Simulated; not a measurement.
Relaxing CaFe3

Method: DFT PBE, scalar-relativistic, plane waves, PAW.

The start puts CaFe3 on the ReO3 structure type (Pm-3m, No. 221), with Ca in place of Re, Fe in place of O, at a guessed volume.

The final relaxation ran on this input, with the default PAW datasets:

```yaml
crystal:
  lattice:
    - [5.5001381623, 0.0, 0.0]
    - [0.0, 5.5001381623, 0.0]
    - [0.0, 0.0, 5.5001381623]
  atoms:
    - { symbol: Ca, position: [0.0, 0.0, 0.0] }
    - { symbol: Fe, position: [0.5, 0.0, 0.0], spin: 3.59 }
    - { symbol: Fe, position: [0.0, 0.5, 0.0], spin: 3.59 }
    - { symbol: Fe, position: [0.0, 0.0, 0.5], spin: 3.59 }
basis:
  ecutwfc: 420
kpoints:
  mp_grid: { grid: [8, 8, 8] }
hamiltonian:
  xc: pbe
scf:
  occupations: { method: gaussian, width: 0.1 }
output:
  forces: true
  stress: true
  eigenvalues: true
  populations: true
magnetization:
  spin_polarized: true
relax:
  adjacent_minimum: "off"
  f_tol: 0.01
  max_steps: 80
  cell: { stress_tol: 0.05 }
```

Launched as:

```bash
dft run input.yaml --threads 1 --pin off --max-ram 2560MiB --backend cpu --events-out ev --progress --plain --runs-dir out
```

It took 2.6 min on 1 thread of Arm Neoverse V1 (shared host), peak memory 0.65 GiB.

The program printed at the end:

```
SCF converged after 11 iterations
Magnetization: 10.0037 μB (34.0019 up, 23.9981 down)
Absolute magnetization: 10.7761 μB (∫|ρ↑−ρ↓|, with the PAW one-centre terms)
Spin contamination: 0.2521 ħ² per cell (⟨S²⟩ above its minimum at these occupations)
Per-site moments (μB) at R_I (Å): [(-0.114095, 1.137848), (3.267854, 1.137848), (3.267854, 1.137848), (3.267854, 1.137848)]
Free energy (F): -15247.400029 eV
Harris-Foulkes:  -15247.400029 eV  (|F-HF|=5.09e-11)
Internal energy: -15247.359221 eV  (E = F + TS)
E sigma→0 (E₀):  -15247.379625 eV
Entropy (-TS):   -0.040808 eV (-10.202 meV/atom)
Fermi energy:    2.925968 eV
--- Per-component energies (eV) ---
  E_band       = -1577.587099
  E_kinetic    = 1309.319366
  E_local      = -12676.401721  (includes V_loc(G=0)·N_el)
  E_nonlocal   = 758.984011
  E_hartree    = 5319.320094
  E_xc         = -473.509676
  E_vxc        = -602.726625  (∫ρ·V_xc dr)
  E_paw        = -4983.100282  (= ΣΔE_a)
  E_vpaw       = -1005.405119  (= ΣTr[D̂ρ^β])
  E_aug_tail   = 0.002629  (compensation charges beyond the density's cutoff)
  E_ewald      = -4501.973643
  E_smearing   = -0.040808  (= −TS)
  E_closure    = 0.000000  (closes the sum)
  Σ components = -15247.400029   (vs F -15247.400029, Δ=0.00e0)
--- Forces (eV/Å), atoms counted from 1 ---
  atom   1  Ca     0.00000000     0.00000000     0.00000000
  atom   2  Fe     0.00000000     0.00000000     0.00000000
  atom   3  Fe     0.00000000     0.00000000     0.00000000
  atom   4  Fe     0.00000000     0.00000000     0.00000000
  max |Σ_I F_I| component: 7.43e-30 eV/Å
--- Stress (GPa, compression-positive) ---
       -0.000030       0.000000       0.000000
        0.000000      -0.000030       0.000000
        0.000000       0.000000      -0.000030
  P = ⅓ Tr σ =  0.0000 GPa ( 0.000 kbar)
  k-point 0 ↑: bands = ["-86.0787", "-86.0785", "-86.0785", "-52.4634", "-52.4634", "-52.4634", "-52.4633", "-52.4633", "-52.4633", "-51.5183", "-51.5183", "-51.5183", "-37.3754", "-18.4811", "-18.4811", "-18.4811", "-1.1212", "-0.4215", "-0.4215", "-0.3147", "-0.3147", "-0.3147", "-0.1441", "-0.1441", "-0.1282", "-0.0998", "0.2274", "0.2274", "0.2274", "0.8099", "0.8099", "0.8099", "2.6242", "2.6242", "4.3234", "4.3234", "4.3234", "7.1060", "7.1060", "7.1060", "8.0068", "8.0452"]
  k-point 1 ↑: bands = ["-86.0787", "-86.0786", "-86.0785", "-52.4634", "-52.4634", "-52.4634", "-52.4633", "-52.4633", "-52.4633", "-51.5183", "-51.5183", "-51.5183", "-37.3752", "-18.4833", "-18.4811", "-18.4811", "-1.0520", "-0.4161", "-0.4089", "-0.3147", "-0.3147", "-0.3121", "-0.1449", "-0.1347", "-0.1254", "-0.0822", "0.2251", "0.2472", "0.2472", "0.7856", "0.7856", "0.8099", "2.3689", "2.6419", "4.3905", "4.3905", "4.4490", "6.8180", "6.8180", "7.1095", "7.6807", "8.1661"]
  k-point 2 ↑: bands = ["-86.0786", "-86.0786", "-86.0785", "-52.4634", "-52.4634", "-52.4634", "-52.4633", "-52.4633", "-52.4633", "-51.5183", "-51.5183", "-51.5183", "-37.3749", "-18.4887", "-18.4812", "-18.4812", "-0.8734", "-0.3960", "-0.3746", "-0.3149", "-0.3149", "-0.3058", "-0.1618", "-0.1391", "-0.0759", "-0.0242", "0.2196", "0.3038", "0.3038", "0.7183", "0.7183", "0.8100", "1.8117", "2.6874", "4.5855", "4.5855", "4.7041", "6.3055", "6.3055", "7.1173", "7.1182", "7.8619"]
  k-point 34 ↓: bands = ["-82.5143", "-82.5143", "-82.5143", "-48.7202", "-48.7202", "-48.7202", "-48.7191", "-48.7191", "-48.7191", "-48.5247", "-48.5220", "-48.5220", "-37.4710", "-18.6085", "-18.6085", "-18.6085", "1.6571", "1.6571", "1.6571", "2.5791", "2.7405", "2.7405", "2.7405", "2.9640", "3.4086", "3.4086", "3.4086", "3.4865", "3.4865", "3.5327", "3.5327", "3.5327", "3.5652", "3.5652", "3.5652", "3.9589", "3.9589", "3.9589", "5.6607", "5.6607", "7.7657", "8.2082"]
--- Relaxed structure (3 steps of the walk, 3 accepted, 1 SCFs on fresh bases) ---
  F+E_penalty+E_count = -15247.40002917 eV   max|allowed force component| = 6.557e-30 eV/Å   (the final SCF, on the basis selected at the relaxed cell)
  cell:  # Å, volume = 167.9079 Å³
    - [5.516840, 0.000000, 0.000000]
    - [0.000000, 5.516840, 0.0]
    - [0.000000, 0.0, 5.516840]
  atoms:
    - { symbol: Ca, position: [0.000000, 0.000000, 0.000000] }
    - { symbol: Fe, position: [0.5, 0.000000, 0.000000] }
    - { symbol: Fe, position: [0.000000, 0.5, 0.000000] }
    - { symbol: Fe, position: [0.000000, 0.000000, 0.5] }
--- Löwdin populations: 4 sites ---
  site symbol q [e]    m [muB]
     0     Ca      8.8010    -0.0909
     1     Fe     16.0878     3.5133
     2     Fe     16.0878     3.5133
     3     Fe     16.0878     3.5133
  spilling = 0.016132 (of n_electrons = 58.000000)
```

Absolute energies hang on the potentials; compare differences alone.

The result has space group Pm-3m (No. 221). Ca is coordinated by 6 Fe at 2.76 Å; around Fe lie 2 Ca at 2.76 Å.

Against the elements it lies at 2.73 eV/atom. The zero of energy is the elements' standard structures at the same level; no fitted shifts are applied.

For metals, differences of a few meV/atom aren't resolved.

Symmetry constrained the relaxation, so the result can be a saddle point.